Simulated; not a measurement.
## CdS2 and its competing phases

Method: DFT PBE, scalar-relativistic, plane waves, PAW. All cells share a 420 eV cutoff and Γ-centred k meshes spaced about 0.3 Å⁻¹ or finer (0.25 for metals, 2π included). No spin polarisation.

Formation energies are uncorrected and refer to the elements' standard structures at the same level.

Temperature and zero-point effects are left out. The reference form of S is held partly by dispersion forces, which this level lacks.

The competitors are the elements and 3 reference phases of this chemical system (from databases or known types: Cd2S, CdS, CdS2), relaxed at the same level; other known phases may be missing.

The candidate was reached from: a cell proposed by chemical analogy.

```cif
data_structure
_symmetry_space_group_name_H-M 'P 1'
_symmetry_Int_Tables_number 1
_cell_length_a 6.4027
_cell_length_b 6.4027
_cell_length_c 6.4027
_cell_angle_alpha 90.000
_cell_angle_beta 90.000
_cell_angle_gamma 90.000
_cell_volume 262.47
loop_
_atom_site_label
_atom_site_type_symbol
_atom_site_fract_x
_atom_site_fract_y
_atom_site_fract_z
_atom_site_occupancy
Cd1 Cd 0.00000 0.50000 0.50000 1
Cd2 Cd 0.50000 0.00000 0.50000 1
Cd3 Cd 0.50000 0.50000 0.00000 1
Cd4 Cd 0.00000 0.00000 0.00000 1
S1 S 0.90555 0.09445 0.59445 1
S2 S 0.09445 0.90555 0.40555 1
S3 S 0.09445 0.59445 0.90555 1
S4 S 0.90555 0.40555 0.09445 1
S5 S 0.59445 0.90555 0.09445 1
S6 S 0.40555 0.09445 0.90555 1
S7 S 0.59445 0.59445 0.59445 1
S8 S 0.40555 0.40555 0.40555 1
```

The lowest competing mixture at this composition:

| phase | space group | source | share of atoms | ΔE_f (eV/atom) |
| --- | --- | --- | --- | --- |
| S | - | element | 0.3333 | -0.0011 |
| CdS | P6_3mc (No. 186) | COD | 0.6667 | -0.660 |

The lowest database cell of S (-0.0011) lies slightly below the reference, hence the non-zero entry.

Problem. What are the hull's energy here, the candidate's formation energy and its margin?

Solution. The hull lies at -0.440 eV/atom, the weighted sum of the last column. The candidate has -0.341 eV/atom, which is 99 meV/atom above it (100 meV/atom from unrounded values). The same end was reached from a Materials Project cell. It is metastable at best. Checks: no imaginary mode at Γ (other wave vectors untested). It has the pyrite type. It holds S–S pairs (shortest 2.09 Å).
